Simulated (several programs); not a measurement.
Many methods on one cell: PbHfO3 (cubic perovskite)

PbHfO3 (cubic perovskite), relaxed with r2SCAN in the unnamed code, was computed with several methods. Space group Pm-3m (No. 221), cubic; a = 4.132 Å in the conventional setting, 14.11 Å³ an atom. Pb has 12 O at 2.92 Å; Hf has 6 O at 2.07 Å; O has 2 Hf at 2.07 Å and 4 Pb at 2.92 Å. The cell comes from a prototype generator: it can be a known phase or a hypothetical one. Spin polarisation is off.

```yaml
crystal:
  lattice:
    - [4.13200, 0.00000, 0.00000]
    - [0.00000, 4.13200, 0.00000]
    - [0.00000, 0.00000, 4.13200]
  atoms:
    - { symbol: Pb, position: [0.00000, 0.00000, 0.00000] }
    - { symbol: Hf, position: [0.50000, 0.50000, 0.50000] }
    - { symbol: O, position: [0.50000, 0.50000, 0.00000] }
    - { symbol: O, position: [0.50000, 0.00000, 0.50000] }
    - { symbol: O, position: [0.00000, 0.50000, 0.50000] }
```

Gaps and times are for a single point on this cell; volume and bulk modulus come from each method's own relaxation or energy curve at fixed shape. Times are rough, from shared hosts (AMD EPYC 7R13 Processor; Arm Neoverse V2; Intel Xeon 6975P-C). PM6 (MOPAC), PM7 (MOPAC), GFN1-xTB (tblite), GFN2-xTB (tblite) treat a cluster of cells at its zone centre, which samples few k points: where these miss a band edge, the gap comes out too large for that reason alone. Gaps from k meshes are read at a limited set of points (mesh, symmetry points, PBE's band edges), so each method's own least gap may be somewhat smaller. xTB and the PM methods were fitted mostly to molecules, and can miss a solid's gap by electronvolts. Minimal bases can be far off for gaps. Times of the plane-wave ladder aren't listed, since it ran on unlike processors and cards. GLLB-SC's gap includes the derivative discontinuity. d marks a direct gap, i an indirect one (no mark: not told apart), a dash a value that wasn't computed or didn't pass its checks.

| method | kind | gap (eV) | own volume (Å³/atom) | bulk modulus (GPa) | atoms computed | processor time |
| --- | --- | --- | --- | --- | --- | --- |
| PBEsol | semilocal | – | 13.98 | – | 5 | – |
| light PBE (260 eV and a coarse mesh) | light plane-wave | 2.31 d | – | – | 5 | 1 s |
| GFN1-xTB (tblite) | tight binding | 1.93 | 13.45 | 103 | cluster | – |
| LDA | semilocal | 2.35 i | 13.61 | – | 5 | – |
| PM7 (MOPAC) | semi-empirical | 9.15 | – | – | cluster | – |
| GFN2-xTB (tblite) | tight binding | 1.34 | – | – | cluster | – |
| PBE | semilocal | 2.47 d | 14.46 | 161 | 5 | – |
| PM6 (MOPAC) | semi-empirical | 4.80 | – | – | cluster | – |
| r2SCAN | semilocal | 2.91 d | 14.11 | 179 | 5 | – |
| PBE/SZV (CP2K) | small basis | 1.45 i | 14.31 | 173 | 5 | – |
| GLLB-SC (GPAW) | model potential | 4.54 | – | – | 5 | – |
| PBE+SOC | semilocal | 2.11 d | – | – | 5 | – |
| PBE/DZVP (CP2K) | small basis | 2.34 i | 14.14 | 168 | 5 | – |
| HSE06 | hybrid | 3.50 d | – | – | 5 | – |
| PBE0 | hybrid | 4.18 d | – | – | 5 | – |
| Hartree-Fock | exact exchange | 10.14 d | – | – | 5 | – |
| DDH-PBE0 | hybrid | 3.48 d | – | – | 5 | – |

Against HSE06 (3.50 eV) and with closed or daggered gaps left aside, the nearest gap at the points sampled is that of DDH-PBE0 (-0.02 eV) and the farthest that of Hartree-Fock (+6.64 eV). HSE06 is only a yardstick of convenience, and nearness to it can be luck.

Volumes against r2SCAN's: PBEsol -0.9 %, GFN1-xTB (tblite) -4.7 %, LDA -3.5 %, PBE +2.5 %, PBE/SZV (CP2K) +1.4 %, PBE/DZVP (CP2K) +0.2 %.

Only the rows marked +SOC include spin-orbit coupling.
